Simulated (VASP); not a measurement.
Runs of VASP 6.6.1 on BeSe. All rows change the cell; the cell of one of them follows. The structure is hexagonal, space group P6_3/mmc (No. 194). Conventional cell: a = 3.875 Å, b = 3.875 Å, c = 6.661 Å, α = 90.00°, β = 90.00°, γ = 120.00°. Be (site symmetry -6m2) is surrounded by 3 Se at 2.24 Å. Se (site symmetry -6m2) is surrounded by 3 Be at 2.24 Å. The cell was built by a generator and needn't be a form met in nature.

| level | cell | k mesh | smearing | exchange at q = 0 | grid for exact exchange (PRECFOCK) | screening parameter | mesh quality | gap on the mesh (eV) | pressure (GPa) |
| --- | --- | --- | --- | --- | --- | --- | --- | --- | --- |
| r2SCAN | epitaxial_xy strain +5.6% | 12 × 12 × 4 | gaussian 0.01 eV | - | - | - | not flagged | 3.34 | (b) |
| PBE | epitaxial_xy strain +5.6% | 12 × 12 × 4 | fermi-dirac 0.02 eV | - | - | - | not flagged | (a) | -6.0 |
| PBE | hydrostatic strain -4.1% | 12 × 12 × 4 | fermi-dirac 0.02 eV | - | - | - | not flagged | 3.28 | (c) |
| HSE06 | hydrostatic strain -4.1% | 6 × 6 × 2 | gaussian 0.01 eV | truncated | Normal | 0.2079 1/A | coarse | 4.54 | 9.3 |

Alike in all rows: task single point; potentials or basis VASP PAW PBE potentials, release 64 (Be, Se); no spin polarisation; cutoff (eV) 520.

Fill in the values left out.

(a) 2.67; (b) -6.9; (c) 10.4.

Caveats: some runs use coarse meshes; this functional lacks dispersion, which binds the layers, so the pressure and a relaxed spacing across them are unreliable (some runs); the PAW data sets were made with another functional, which shifts forces and pressure a little (some runs).

A k mesh can miss the band edges, and the runs leave out spin-orbit coupling on Se.

Wall times with 4 atoms in the input: PBE single point (2 runs), 29 to 32 s each; r2SCAN single point, 2.3 min; HSE06 single point, 7.5 min. They ran on one MPI rank of Intel Xeon 6975P-C (Granite Rapids). Launch command: `mpirun -np 1 vasp_std > vasp.out`. This isn't a like-for-like benchmark. The hosts were shared with other jobs.
